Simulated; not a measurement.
All numbers below come from DFT PBE, scalar-relativistic, plane waves, PAW. Cutoff 420 eV, Γ-centred meshes of about 0.25 Å⁻¹ or finer for metals and 0.3 Å⁻¹ for insulators (2π included), Gaussian smearing. No spin polarisation.

Temperature and zero-point effects are left out.

Two forms of Al2H were relaxed alike.

1.

```cif
data_structure
_symmetry_space_group_name_H-M 'Cmcm'
_symmetry_Int_Tables_number 63
_cell_length_a 9.3947
_cell_length_b 4.2547
_cell_length_c 4.0733
_cell_angle_alpha 90.000
_cell_angle_beta 90.000
_cell_angle_gamma 90.000
_cell_volume 162.82
loop_
_atom_site_label
_atom_site_type_symbol
_atom_site_symmetry_multiplicity
_atom_site_Wyckoff_symbol
_atom_site_fract_x
_atom_site_fract_y
_atom_site_fract_z
_atom_site_occupancy
Al1 Al 8 g 0.64933 0.20970 0.25000 1
H1 H 4 c 0.00000 0.96176 0.25000 1
```

2.

```cif
data_structure
_symmetry_space_group_name_H-M 'Cm'
_symmetry_Int_Tables_number 8
_cell_length_a 4.9123
_cell_length_b 2.8224
_cell_length_c 5.4988
_cell_angle_alpha 90.000
_cell_angle_beta 90.807
_cell_angle_gamma 90.000
_cell_volume 76.23
loop_
_atom_site_label
_atom_site_type_symbol
_atom_site_symmetry_multiplicity
_atom_site_Wyckoff_symbol
_atom_site_fract_x
_atom_site_fract_y
_atom_site_fract_z
_atom_site_occupancy
Al1 Al 2 a 0.19017 0.50000 0.54130 1
Al2 Al 2 a 0.03160 0.00000 0.96793 1
H1 H 2 a 0.36823 0.00000 0.14077 1
```

Question: Which would you expect to be lower, and how large is the difference?

Answer: Cell 2 is lower, by 21 meV/atom. Cell 1 has space group Cmcm (No. 63), 13.6 Å³/atom and no gap on its mesh; cell 2 has space group Cm (No. 8), 12.7 Å³/atom and no gap. Counting H atoms around Al (those within 1.25 times the shortest such distance or 1.15 times the sum of covalent radii, 1.27 where that leaves under three; the shortest distance is added where it exceeds 1.18 times the sum of covalent radii; a slash parts the counts of unlike sites), cell 1 has Al 1 and cell 2 has Al 3/3 from 2.7 Å. Even the lower one lies +0.23 eV/atom against the reference forms of the elements (uncorrected), so neither is stable at this level. In cell 1, Al has 1 H at 1.77 Å, 7 Al at 2.71–2.85 Å and 2 H at 2.84 Å; H is surrounded by 2 Al at 1.77 Å and 2 H at 2.06 Å. In cell 2, Al on its first site is surrounded by 3 H at 2.69–2.77 Å and 9 Al at 2.82–2.86 Å; Al on its second site has 3 H at 1.89–1.90 Å and 9 Al at 2.82–2.86 Å; H is surrounded by 3 Al at 1.89–1.90 Å and 3 Al at 2.69–2.77 Å. Both come from trial cells of a structure search, whose lowest cell (R-3m, 16.2 Å³/atom) lies 97 meV/atom below the lower of the two.

The k mesh leaves some 4 meV/atom of noise in the energy of each metallic cell. Weakly bound directions are ill-defined at this level, which has no dispersion term (Cm), and this can change margins and order among such cells. With hydrogen, zero-point motion can shift such differences by 10 meV/atom or more. Cells relaxed within their symmetry can be saddle points. Some structure types and database cells were kept out of the candidates from the start, so a known form may be missing.

Time and hardware: 3 of the runs behind this (PBE cell relaxation; inputs of 3 to 6 atoms) took 57 s to 2.9 min of wall time each, on one thread of Arm Neoverse V2. Launch command: `dft run input.yaml --threads 1 --pin off --max-ram 2560MiB --backend cpu --events-out ev --progress --plain --runs-dir out`. The hosts were shared, and the program was a development build.
